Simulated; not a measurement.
Level of theory: DFT, PBE, scalar-relativistic, collinear spin; plane waves to 420 eV with PAW datasets, 10×10×10 k-mesh, Gaussian smearing of 0.05 eV; PAW files: the program's generated set soft_2.

A crystal of composition XSe, relaxed at this level of theory, gives this pattern between 10° and 80°.

Cu Kα1 powder pattern (kinematic, no thermal factors).
```tsv
2θ (°)	relative intensity
27.09	100
31.38	15
44.97	66
53.29	47
55.86	4
65.49	11
72.23	20
74.42	6
```

Task: Which lattice and cell does the pattern come from?

Result: Cubic, space group F-43m (No. 216), a = 5.697 Å, b = 5.697 Å, c = 5.697 Å, α = 90.00°, β = 90.00°, γ = 90.00°. The line positions fix the lattice at most, not the space group, and lines under 1 % of the strongest aren't listed; this is the group of the computed cell.

A compound XSe has these computed properties.

```yaml
Band_gap: zero (metallic)
Density_of_states_at_the_Fermi_level: 0.92 states/(eV·atom)
Magnetic_state: non-magnetic
Site_spin_moments: none
Bader_charges: X -0.05; Se 0.05 e
Formation_energy_from_the_elements_0_K_uncorrected: 0.03 eV/atom
Bulk_modulus_Birch–Murnaghan: 97 GPa
Pressure_derivative_B0′: 5.0
```

Sites: X on 4a, Se on 4d.

Task: Which element is X?
A. Ir
B. Hg
C. Au
D. Pt

Result: D. X is Pt, so the compound is PtSe.

The start was a prototype's sites filled with these elements, not a measured cell.

No spin–orbit coupling, a notable omission for heavy elements.

Cost: 8 of the runs behind this (inputs of 2 atoms) needed 5.2 to 25 s of wall time each (median 5.5 s), on 2 threads of Arm Neoverse V2. Launch command: `dft run input.yaml --threads 2 --pin off --max-ram 2662MiB --backend cpu --events-out ev --progress --plain --runs-dir out`. The hosts were shared, and the program was a development build.
